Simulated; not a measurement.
# C started at a second open point in zincblende InP, 65 atoms, charge −1

All numbers come from an electronic-structure code (PAW, plane waves, no spin–orbit coupling) at the single k point (¼, ¼, ¼) without its symmetry partners. The atoms were relaxed with PBEsol in a fixed cell; other functionals are single points on those atoms unless said otherwise. The valence top and gap of the host come from its small cell on a dense mesh, with the band extrema sought between the mesh points, lined up by the mean potential, PBEsol gap 0.57 eV, r²SCAN gap 1.11 eV. The charge correction uses an assumed dielectric constant of 12.5.

Relaxed structure:

```yaml
crystal:
  lattice:
    - [11.75602, 0.00000, 0.00000]
    - [0.00000, 11.75602, 0.00000]
    - [0.00000, 0.00000, 11.75602]
  atoms:
    - { symbol: In, position: [0.99625, 0.00451, 0.00172] }
    - { symbol: In, position: [0.99503, 0.00392, 0.50260] }
    - { symbol: In, position: [0.00328, 0.49864, 0.00423] }
    - { symbol: In, position: [0.00424, 0.50069, 0.49574] }
    - { symbol: In, position: [0.50021, 0.99674, 0.00436] }
    - { symbol: In, position: [0.49901, 0.99817, 0.49665] }
    - { symbol: In, position: [0.50062, 0.49959, 0.99601] }
    - { symbol: In, position: [0.49338, 0.50787, 0.47477] }
    - { symbol: In, position: [0.24664, 0.25198, 0.00374] }
    - { symbol: In, position: [0.26610, 0.26551, 0.51473] }
    - { symbol: In, position: [0.24763, 0.75311, 0.00229] }
    - { symbol: In, position: [0.24661, 0.75452, 0.50121] }
    - { symbol: In, position: [0.73650, 0.25873, 0.98357] }
    - { symbol: In, position: [0.74076, 0.26003, 0.50926] }
    - { symbol: In, position: [0.74823, 0.75429, 0.00350] }
    - { symbol: In, position: [0.73655, 0.73431, 0.50790] }
    - { symbol: In, position: [0.24802, 0.00563, 0.25481] }
    - { symbol: In, position: [0.24578, 0.99709, 0.74842] }
    - { symbol: In, position: [0.24581, 0.49925, 0.24634] }
    - { symbol: In, position: [0.25354, 0.50164, 0.75083] }
    - { symbol: In, position: [0.74810, 0.00470, 0.25383] }
    - { symbol: In, position: [0.75233, 0.99545, 0.74972] }
    - { symbol: In, position: [0.75238, 0.50049, 0.24461] }
    - { symbol: In, position: [0.77825, 0.50792, 0.75718] }
    - { symbol: In, position: [0.99506, 0.25340, 0.25319] }
    - { symbol: In, position: [0.00428, 0.24640, 0.74993] }
    - { symbol: In, position: [0.99630, 0.75247, 0.25372] }
    - { symbol: In, position: [0.00320, 0.75504, 0.74786] }
    - { symbol: In, position: [0.49899, 0.24743, 0.24740] }
    - { symbol: In, position: [0.49330, 0.22552, 0.75710] }
    - { symbol: In, position: [0.50025, 0.75518, 0.24596] }
    - { symbol: In, position: [0.50062, 0.74690, 0.74881] }
    - { symbol: P, position: [0.12076, 0.12768, 0.12858] }
    - { symbol: P, position: [0.12911, 0.12668, 0.62259] }
    - { symbol: P, position: [0.12216, 0.62855, 0.12732] }
    - { symbol: P, position: [0.12553, 0.62523, 0.62513] }
    - { symbol: P, position: [0.62621, 0.12757, 0.12105] }
    - { symbol: P, position: [0.62460, 0.11893, 0.62529] }
    - { symbol: P, position: [0.62330, 0.62557, 0.12373] }
    - { symbol: P, position: [0.60726, 0.58853, 0.64447] }
    - { symbol: P, position: [0.37544, 0.37621, 0.12429] }
    - { symbol: P, position: [0.41315, 0.39770, 0.64697] }
    - { symbol: P, position: [0.37036, 0.87859, 0.12781] }
    - { symbol: P, position: [0.37542, 0.87509, 0.62536] }
    - { symbol: P, position: [0.87012, 0.37227, 0.11761] }
    - { symbol: P, position: [0.88248, 0.37536, 0.62466] }
    - { symbol: P, position: [0.87299, 0.87923, 0.12848] }
    - { symbol: P, position: [0.87006, 0.86845, 0.62148] }
    - { symbol: P, position: [0.37488, 0.12920, 0.37842] }
    - { symbol: P, position: [0.36543, 0.11502, 0.88448] }
    - { symbol: P, position: [0.36550, 0.63528, 0.36430] }
    - { symbol: P, position: [0.37207, 0.62984, 0.87901] }
    - { symbol: P, position: [0.86814, 0.13238, 0.38160] }
    - { symbol: P, position: [0.87214, 0.12685, 0.87267] }
    - { symbol: P, position: [0.87218, 0.62341, 0.37605] }
    - { symbol: P, position: [0.88667, 0.63624, 0.88549] }
    - { symbol: P, position: [0.12909, 0.37343, 0.37594] }
    - { symbol: P, position: [0.12556, 0.37586, 0.87440] }
    - { symbol: P, position: [0.12077, 0.87937, 0.37686] }
    - { symbol: P, position: [0.12209, 0.87814, 0.87775] }
    - { symbol: P, position: [0.62463, 0.37606, 0.36812] }
    - { symbol: P, position: [0.60732, 0.39511, 0.83772] }
    - { symbol: P, position: [0.62627, 0.87185, 0.37678] }
    - { symbol: P, position: [0.62332, 0.87455, 0.87482] }
    - { symbol: C, position: [0.55273, 0.44954, 0.69881] }
```

Chemical potentials μ are those of reference phases of the elements at zero temperature by the same functional (the usual solids, diamond for C, grey Sn, and the molecules H2, N2, O2, F2, Cl2, Br2 and S8).

```tsv
functional	E(defect) − E(host) − Σ nμ + q·E_VBM (eV)	monopole (eV)	alignment (eV)	formation energy at E_F = VBM (eV)	moment (μB)	wall time, shared host
PBEsol	6.33	0.14	-0.09	6.38	1.0	18 s on NVIDIA GB200 (relaxation)
r²SCAN	7.25	0.14	-0.09	7.30	1.0	7.9 s on NVIDIA GB200
```

(1) How does the monopole term follow by hand for this cubic cell?

r²SCAN one-electron levels near the gap (the ten most localised at most), from the host's valence top, not corrected for the charge's images:

```csv
level (eV),spin,filling,atoms sharing it,element of the atom with most weight
-0.29,down,1.00,43.9,spread
0.37,up,1.00,23.2,spread
0.46,down,1.00,22.3,spread
0.72,up,1.00,9.4,C
0.77,down,1.00,9.4,C
1.08,up,1.00,17.3,In
1.38,down,0.00,19.7,spread
```

The charge may sit partly in a band of the host, at the cell's one k point and not at the band edge; then the formation energy is too high and the charge correction doesn't apply as it stands.

All elements are taken at their own reference at once; growth conditions shift these energies, within the limits that competing phases set.

One k point and a cell of this size can leave errors of several tenths of an eV in such numbers.

## Answers

(1) q²·α·e²/(4πε₀)/(2εL) with the Madelung constant α = 2.837 and e²/4πε₀ = 14.40 eV·Å: 1 × 2.837 × 14.40 / (2 × 12.5 × 11.756) = 0.14 eV.

The relaxed carbon is an interstitial bound to three P atoms at roughly single-bond lengths in a shallow, almost planar pyramid. Each of these P atoms keeps three normal In bonds, while its fourth is stretched, so carbon is accommodated by weakening host bonds. Its most localised levels, at 0.72 and 0.77 eV in the upper half of the gap, are filled in both spins. This suggests a carbon lone pair, largely p-like and perpendicular to the C–P bonds, rather than a carbon radical.

The moment of 1.0 μB then probably belongs to the additional electron in the more extended, In-weighted state near the conduction edge. The negative charge is therefore no evidence of a deep carbon acceptor. The higher r²SCAN formation energy may partly reflect its wider gap, which raises the cost of placing that electron near the conduction band when the Fermi level is at the valence top. Without other charge states, neither a donor level nor the stable charge can be assigned.
